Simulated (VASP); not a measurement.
# TiSi (Cmmm) in VASP: relaxation of cell and atoms with PBE

Aim: the relaxation of cell and atoms of TiSi with PBE.

Program: VASP 6.6.1. These are calculated values, not measurements. Logs are shortened: lines on timing, memory, paths and dates and some standing lists are left out, and cuts for length are marked.

### Step 1. The structure

The structure is orthorhombic, space group Cmmm (No. 65). The conventional cell has a = 4.629 Å, b = 6.651 Å, c = 2.164 Å, α = 90.00°, β = 90.00°, γ = 90.00°. Around Ti (site symmetry mmm) lie 2 Ti at 2.16 Å and 2 Si at 2.31 Å. Around Si (site symmetry mmm) lie 2 Si at 2.16 Å and 2 Ti at 2.31 Å.

The cell was built by a generator and needn't be a form met in nature.

### Step 2. Relaxation of cell and atoms, PBE

File INCAR:

```
PREC = Normal
ENCUT = 520
EDIFF = 1E-4
ISMEAR = 0
SIGMA = 0.15
LREAL = F
LASPH = T
NELM = 60
ALGO = Fast
ISIF = 3
LWAVE = F
LCHARG = F
GGA = PE
IBRION = 2
NSW = 24
EDIFFG = -0.08
```

File KPOINTS:

```
regular mesh
0
Gamma
  6 6 9
```

File POSCAR:

```
TiSi
1.0
    2.3146721700     -3.3253367900      0.0000000000
    2.3146721700      3.3253367900      0.0000000000
    0.0000000000      0.0000000000      2.1642822700
Ti Si
1 1
Direct
    0.5000000000      0.5000000000      0.0000000000
    0.0000000000      0.0000000000      0.0000000000
```

Potentials or basis: VASP PAW PBE potentials, release 64 (Ti_sv, Si).

Run with:

```sh
> cat potpaw_PBE.64/Ti_sv/POTCAR potpaw_PBE.64/Si/POTCAR > POTCAR
> mpirun -np 1 vasp_std > vasp.out
```

OUTCAR:

```text
PREC = Normal
   ENCUT = 520
   EDIFF = 1E-4
   ISMEAR = 0
   LREAL = F
   LASPH = T
   NELM = 60
   ISIF = 3
   GGA = PE
   IBRION = 2
   NSW = 24
   EDIFFG = -0.08

 ion  position               nearest neighbor table
   1  0.500  0.500  0.000-   2 2.31   2 2.31
   2  0.000  0.000  0.000-   1 2.31   1 2.31

  LATTYP: Found a base centered orthorhombic cell.
 ALAT       =     4.6293443400
 B/A-ratio  =     1.4366340223
 C/A-ratio  =     0.4675137797

  Lattice vectors:

 A1 = (   2.3146721700,  -3.3253367900,   0.0000000000)
 A2 = (   2.3146721700,   3.3253367900,   0.0000000000)
 A3 = (   0.0000000000,   0.0000000000,   2.1642822700)

Analysis of symmetry for initial positions (statically):
=====================================================================
 Subroutine PRICEL returns:
 Original cell was already a primitive cell.

 Routine SETGRP: Setting up the symmetry group for a
 base centered orthorhombic supercell.

 Subroutine GETGRP returns: Found  8 space group operations
 (whereof  8 operations were pure point group operations)
 out of a pool of  8 trial point group operations.

The static configuration has the point symmetry D_2h.

Analysis of symmetry for dynamics (positions and initial velocities):
=====================================================================
 Subroutine PRICEL returns:
 Original cell was already a primitive cell.

 Routine SETGRP: Setting up the symmetry group for a
 base centered orthorhombic supercell.

 Subroutine GETGRP returns: Found  8 space group operations
 (whereof  8 operations were pure point group operations)
 out of a pool of  8 trial point group operations.

The dynamic configuration has the point symmetry D_2h.

 Subroutine INISYM returns: Found  8 space group operations
 (whereof  8 operations are pure point group operations),
 and found     1 'primitive' translations

----------------------------------------------------------------------------------------

                                     Primitive cell

  volume of cell :      33.3172

  direct lattice vectors                    reciprocal lattice vectors
     2.314672170 -3.325336790  0.000000000     0.216013311 -0.150360710  0.000000000
     2.314672170  3.325336790  0.000000000     0.216013311  0.150360710  0.000000000
     0.000000000  0.000000000  2.164282270     0.000000000  0.000000000  0.462046940

  length of vectors
     4.051613508  4.051613508  2.164282270     0.263192123  0.263192123  0.462046940

  position of ions in fractional coordinates (direct lattice)
     0.500000000  0.500000000  0.000000000
     0.000000000  0.000000000  0.000000000

  ion indices of the primitive-cell ions
   primitive index   ion index
                 1           1
                 2           2

----------------------------------------------------------------------------------------

 KPOINTS: regular mesh

Automatic generation of k-mesh.
 Grid dimensions read from file:
 generate k-points for:    6    6    9

 Generating k-lattice:

  Cartesian coordinates                     Fractional coordinates (reciprocal lattice)
     0.036002219 -0.025060118  0.000000000     0.166666667  0.000000000  0.000000000
     0.036002219  0.025060118  0.000000000     0.000000000  0.166666667  0.000000000
     0.000000000  0.000000000  0.051338549     0.000000000  0.000000000  0.111111111

  Length of vectors
     0.043865354  0.043865354  0.051338549

  Shift w.r.t. Gamma in fractional coordinates (k-lattice)
     0.000000000  0.000000000  0.000000000

 Subroutine IBZKPT returns following result:
 ===========================================

 Found     65 irreducible k-points:

 Following reciprocal coordinates:
            Coordinates               Weight
  0.000000  0.000000  0.000000      1.000000
  0.166667  0.000000  0.000000      4.000000
  0.333333  0.000000  0.000000      4.000000
  0.500000  0.000000  0.000000      2.000000
  0.166667  0.166667  0.000000      2.000000
  0.333333  0.166667  0.000000      4.000000
[... 16 lines left out ...]
  0.333333  0.333333  0.111111      4.000000
  0.500000  0.333333  0.111111      8.000000
 [... further k-points ...]
   k-points           NKPTS =     65   k-points in BZ     NKDIM =     65   number of bands    NBANDS=     12
   number of dos      NEDOS =    301   number of ions     NIONS =      2
   total plane-waves  NPLWV =   6912
   dimension x,y,z NGX =    24 NGY =   24 NGZ =   12
   dimension x,y,z NGXF=    48 NGYF=   48 NGZF=   24
   ions per type =               1   1
   NGX,Y,Z   is equivalent  to a cutoff of   9.85,  9.85,  9.22 a.u.
   NGXF,Y,Z  is equivalent  to a cutoff of  19.70, 19.70, 18.44 a.u.
 SYSTEM =  unknown system
   PREC   = normal    normal or accurate (medium, high low for compatibility)
   ISTART =      0    job   : 0-new  1-cont  2-samecut
   ICHARG =      2    charge: 1-file 2-atom 10-const
   ISPIN  =      1    spin polarized calculation?
   LNONCOLLINEAR =      F non collinear calculations
   LSORBIT =      F    spin-orbit coupling
   LASPH  =      T    aspherical Exc in radial PAW
   ENCUT  =  520.0 eV  38.22 Ry    6.18 a.u.   7.53  7.53  4.02*2*pi/ulx,y,z
   NELM   =     60;   NELMIN=  2; NELMDL= -5     # of ELM steps
   EDIFF  = 0.1E-03   stopping-criterion for ELM
   LREAL  =      F    real-space projection
   EDIFFG = -.8E-01   stopping-criterion for IOM
   NSW    =     24    number of steps for IOM
   IBRION =      2    ionic relax: 0-MD 1-quasi-New 2-CG
   NFREE  =      1    steps in history (QN), initial steepest desc. (CG)
   ISIF   =      3    stress and relaxation
   ISYM   =      2    0-nonsym 1-usesym 2-fastsym
   POTIM  = 0.5000    time-step for ionic-motion
   TEBEG  =    0.0;   TEEND  =   0.0 temperature during run
   PSTRESS=    0.0 pullay stress
   NELECT =      16.0000    total number of electrons
   NUPDOWN=      -1.0000    fix difference up-down
   EMIN   =  10.00;   EMAX   =-10.00  energy-range for DOS
   EFERMI =   0.00;   METHOD = LEGACY
   ISMEAR =     0;   SIGMA  =   0.15  broadening in eV -4-tet -1-fermi 0-gaus
   EFERMI_NEDOS =   21; number of points for ismear=-14 and -15
   IALGO  =     68    algorithm
   IMIX   =      4    mixing-type and parameters
     AMIX     =   0.40;   BMIX     =  1.00
     AMIX_MAG =   1.60;   BMIX_MAG =  1.00
  volume/ion in A,a.u.               =      16.66       112.42
  Fermi-wavevector in a.u.,A,eV,Ry     =   1.282011  2.422650 22.361892  1.643553
  Thomas-Fermi vector in A             =   2.414348
   LORBIT       =      0    0 simple, 1 ext, 2 COOP (PROOUT), +10 PAW based schemes
   GGA     = PE    functional components
   LHFCALC =     F    Hartree Fock is set to
   AEXX    =    0.0000 exact exchange contribution
   IVDW    =     0    specifies the selected vdW correction
   LEPSILON=     F    determine dielectric tensor
   LRPA    =     F    only Hartree local field effects (RPA)
 conjugate gradient relaxation of ions
 non-spin polarized calculation
 RMM-DIIS sequential band-by-band and
 Gauss-broadening in eV      SIGMA  =   0.15
  energy-cutoff  :      520.00
  volume of cell :       33.32
 maximum number of plane-waves:       917
   NGX = 15   NGY = 15   NGZ =  9

--------------------------------------- Ionic step        1  -------------------------------------------

 number of electron      16.0000007 magnetization

 Free energy of the ion-electron system (eV)
  ---------------------------------------------------
  ext. energy  EPLUGINS =         0.00000000
  ---------------------------------------------------
  free energy    TOTEN  =       -10.80505228 eV

  energy without entropy =      -10.78642595  energy(sigma->0) =      -10.79573912

------------------------ aborting loop because EDIFF is reached ----------------------------------------

  FORCE on cell =-STRESS in cart. coord.  units (eV):
  Direction    XX          YY          ZZ          XY          YZ          ZX
  --------------------------------------------------------------------------------------
  -------------------------------------------------------------------------------------
  Total        9.8425941     -2.9387346      9.2361859      0.0000000      0.0000000      0.0000000
  in kB      473.3159437   -141.3194436    444.1546589      0.0000000      0.0000000      0.0000000
  external PRESSURE =     258.7170530 kB  Pullay stress =       0.0000000 kB
[... 379 lines left out ...]
 k-point    24 :       0.5000    0.3333    0.1111
  band No.  band energies     occupation
      1     -52.1146      2.00000
      2     -28.5044      2.00000
      3     -28.4454      2.00000
      4     -27.8503      2.00000
      5      -3.0808      2.00000
      6       1.6786      2.00000
      7       2.4116      2.00000
      8       4.0229      2.00000
      9       6.2230      0.00000
     10       6.4269      0.00000
     11       7.1920      0.00000
     12       8.8183      0.00000

 [... further k-points ...]

------------------------ aborting loop EDIFF was not reached (unconverged)  ----------------------------

  FORCE on cell =-STRESS in cart. coord.  units (eV):
  Direction    XX          YY          ZZ          XY          YZ          ZX
  --------------------------------------------------------------------------------------
  -------------------------------------------------------------------------------------
  Total       -6.1099031     -5.9541924     -1.1851624      0.0000000      0.0000000      0.0000000
  in kB     -208.9967511   -203.6704759    -40.5399371      0.0000000      0.0000000      0.0000000
  external PRESSURE =    -151.0690547 kB  Pullay stress =       0.0000000 kB

 VOLUME and BASIS-vectors are now :
 -----------------------------------------------------------------------------
  energy-cutoff  :      520.00
  volume of cell :       46.84
      direct lattice vectors                 reciprocal lattice vectors
     2.864213377 -3.089616376  0.000000000     0.174568000 -0.161832389  0.000000000
     2.864213377  3.089616376  0.000000000     0.174568000  0.161832389  0.000000000
     0.000000000  0.000000000  2.646460683     0.000000000  0.000000000  0.377863161
[... 402 lines left out ...]
 k-point    24 :       0.5000    0.3333    0.1111
  band No.  band energies     occupation
      1     -44.7136      2.00000
      2     -21.9898      2.00000
      3     -21.0831      2.00000
      4     -20.8894      2.00000
      5       2.9202      2.00000
      6       6.8165      2.00000
      7       9.8074      2.00000
      8      10.5524      1.92481
      9      11.8353      0.00000
     10      13.8621      0.00000
     11      14.4397      0.00000
     12      18.5422      0.00000

 [... further k-points ...]

[... ionic steps 4 to 11 ...]

--------------------------------------- Ionic step       12  -------------------------------------------

 number of electron      15.9999952 magnetization

------------------------ aborting loop because EDIFF is reached ----------------------------------------

  FORCE on cell =-STRESS in cart. coord.  units (eV):
  Direction    XX          YY          ZZ          XY          YZ          ZX
  --------------------------------------------------------------------------------------
  -------------------------------------------------------------------------------------
  Total        0.2251102     -0.4883207      0.2540931      0.0000000      0.0000000      0.0000000
  in kB        9.9908037    -21.6725675     11.2771183      0.0000000      0.0000000      0.0000000
  external PRESSURE =      -0.1348818 kB  Pullay stress =       0.0000000 kB
[... 57 lines left out ...]
  energy  without entropy=      -12.9164397989  energy(sigma->0) =      -12.92327511

--------------------------------------- Ionic step       14  -------------------------------------------

 number of electron      15.9999961 magnetization

 Free energy of the ion-electron system (eV)
  ---------------------------------------------------
  ext. energy  EPLUGINS =         0.00000000
  ---------------------------------------------------
  free energy    TOTEN  =       -12.92987814 eV

  energy without entropy =      -12.91637332  energy(sigma->0) =      -12.92312573

 E-fermi :   7.4856     XC(G=0): -10.7421

 val. band max:        7.4625196371   @ k =  -0.1667   0.1667   0.4444
 cond. band min:       7.5109338623   @ k =   0.5000   0.5000   0.4444
 fundamental gap:      0.0484142252
 Fermi energy:         7.4855618222

 k-point     1 :       0.0000    0.0000    0.0000
  band No.  band energies     occupation
      1     -49.2203      2.00000
      2     -25.4504      2.00000
      3     -25.4501      2.00000
      4     -25.3241      2.00000
      5      -2.6322      2.00000
      6       6.1658      2.00000
      7       6.3098      2.00000
      8       8.1337      0.00000
      9       8.1758      0.00000
     10      10.0303      0.00000
     11      10.0372      0.00000
     12      12.3341      0.00000
[... 374 lines left out ...]
  FREE ENERGIE OF THE ION-ELECTRON SYSTEM (eV)
  ---------------------------------------------------
  free  energy   TOTEN  =       -12.9298781443 eV

  energy  without entropy=      -12.9163733192  energy(sigma->0) =      -12.92312573

 reached required accuracy - stopping structural energy minimisation
```

Run time: 2.2 min. Hardware: 1 thread of AMD EPYC 9R45 (Zen 5), shared host; peak memory 0.12 GiB.

Results:

```yaml
Free_energy: -12.9299 eV
Relaxed_volume: 17.78 Å³/atom
Relaxed_cell: a = 3.568 Å, b = 3.568 Å, c = 2.793 Å, α = 90.00°, β = 90.00°, γ = 89.79°
Space_group_after_relaxing_to_0.05_Å: P4/mmm (No. 123)
Energy_gained_by_relaxing: 1062.4 meV/atom
Ionic_steps: 14
Pressure_after_relaxing: 0.1 GPa
Band_gap_on_the_k_mesh: none (metal or under the smearing width)
```

Step by step:
| step | energy change (eV) | largest force (eV/Å) | pressure (GPa) | volume (Å³) |
| --- | --- | --- | --- | --- |
| 1 | 0.0000 | 0.0000 | 25.87 | 33.32 |
| 2 | -0.8091 | 0.0000 | -15.11 | 46.84 |
| 3 | -1.0904 | 0.0000 | -6.96 | 40.90 |
| 4 | -1.7051 | 0.0000 | -5.44 | 37.52 |
| 5 | 4.0797 | 0.0000 | 103.22 | 25.85 |
| 6 | -1.6170 | 0.0000 | -4.57 | 36.49 |
| 7 | -1.7253 | 0.0000 | 15.41 | 31.39 |
| 8 | -2.0510 | 0.0000 | 1.57 | 34.41 |
| 9 | -2.0768 | 0.0000 | 4.01 | 33.79 |
| 10 | -2.1185 | 0.0000 | 0.61 | 35.39 |
| 11 | -2.1191 | 0.0000 | 1.46 | 35.21 |
| 12 | -2.1217 | 0.0000 | -0.01 | 36.10 |
| 13 | -2.1251 | 0.0000 | -1.04 | 35.69 |
| 14 | -2.1248 | 0.0000 | 0.07 | 35.57 |

Final structure:
```
Ti Si
1.0
     2.52790   -2.51855    0.00000
     2.52790    2.51855    0.00000
     0.00000    0.00000    2.79319
Ti Si
1 1
Cartesian
  2.5279 0.0000 0.0000
  0.0000 0.0000 0.0000
```

Caveat: the relaxation stopped at a loose force limit of 0.08 eV/Å, so its end isn't a converged minimum.
